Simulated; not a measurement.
# SnSe2: the cell at several levels of theory

One table from this session's results is given with a row withheld; the runs are named, their logs left out.

Code: an electronic-structure code. PAW datasets, plane waves, zero pressure. All values are calculated for a non-magnetic cell, which may be hypothetical.

### The cell

In-plane lattice: a = 3.855 Å, b = 3.855 Å, γ = 120.0°; thickness between the outer nuclei 3.13 Å. Sn has 6 Se at 2.72 Å; Se has 3 Sn at 2.72 Å.

As a file:

```cif
data_structure
_symmetry_space_group_name_H-M 'P 1'
_symmetry_Int_Tables_number 1
_cell_length_a 3.8546
_cell_length_b 3.8546
_cell_length_c 18.0000
_cell_angle_alpha 90.000
_cell_angle_beta 90.000
_cell_angle_gamma 120.000
_cell_volume 231.61
loop_
_atom_site_label
_atom_site_type_symbol
_atom_site_fract_x
_atom_site_fract_y
_atom_site_fract_z
_atom_site_occupancy
Sn1 Sn 0.00000 0.00000 0.50000 1
Se1 Se 0.33333 0.66667 0.58701 1
Se2 Se 0.66667 0.33333 0.41299 1
```
Two periodic directions, a and b.

The first run:

File input.yaml:

```yaml
crystal:
  lattice:
    - [3.85456586, 0.0, 0.0]
    - [-1.92728293, 3.3381519553, 0.0]
    - [0.0, 0.0, 18.0]
  atoms:
    - { symbol: Sn, position: [0.0, 0.0, 0.5] }
    - { symbol: Se, position: [0.3333333333, 0.6666666667, 0.5870142606] }
    - { symbol: Se, position: [0.6666666667, 0.3333333333, 0.4129857394] }
  periodic: [true, true, false]
kpoints:
  mp_grid: { grid: [12, 12, 1] }
hamiltonian:
  xc: pbe
scf:
  occupations: { method: fermi_dirac, width: 0.02 }
relax:
  f_tol: 0.005
  cell: {}
```

Among the steps run: Relaxation with PBE; Relaxation with r2SCAN; Relaxing with PBEsol; LDA: cell and atoms; HSE06: cell and atoms.

One table of the session follows, with a row left open; its other results are not shown here.

| level | a (Å) | area (Å²/atom) |
| --- | --- | --- |
| PBE | ? | ? |
| r2SCAN | 3.835 | 4.246 |
| PBEsol | 3.802 | 4.173 |
| LDA | 3.769 | 4.102 |
| HSE06 | 3.826 | 4.227 |

**Question.** Estimate the row for PBE.

**Answer.** a (Å): 3.866; area (Å²/atom): 4.315. In the column «a (Å)» it is the highest.

From the start to the first minimum the area moved by +0.6 %. LDA gives the smallest cell and PBE the largest; they differ by 5.2 % in area, a mean of 2.6 % in length. The meshes differ: PBE 12×12×1, r2SCAN 12×12×1, PBEsol 12×12×1, LDA 12×12×1, HSE06 6×6×1.

To keep in mind: Warnings in the runs' records: band table not solved further, slab cell height set.

Wall time of the runs with 3 atoms in the input: PBE relaxation, 36 s; r2SCAN relaxation, 46 s; LDA relaxation, 98 s; PBEsol relaxation, 1.8 min; HSE06 relaxation, 3.2 min. They ran on one NVIDIA H100 GPU, with 2 threads of AMD EPYC 7R13 (Zen 3). Each time covers all that its run computed. The hosts were shared, and the program was a development build.
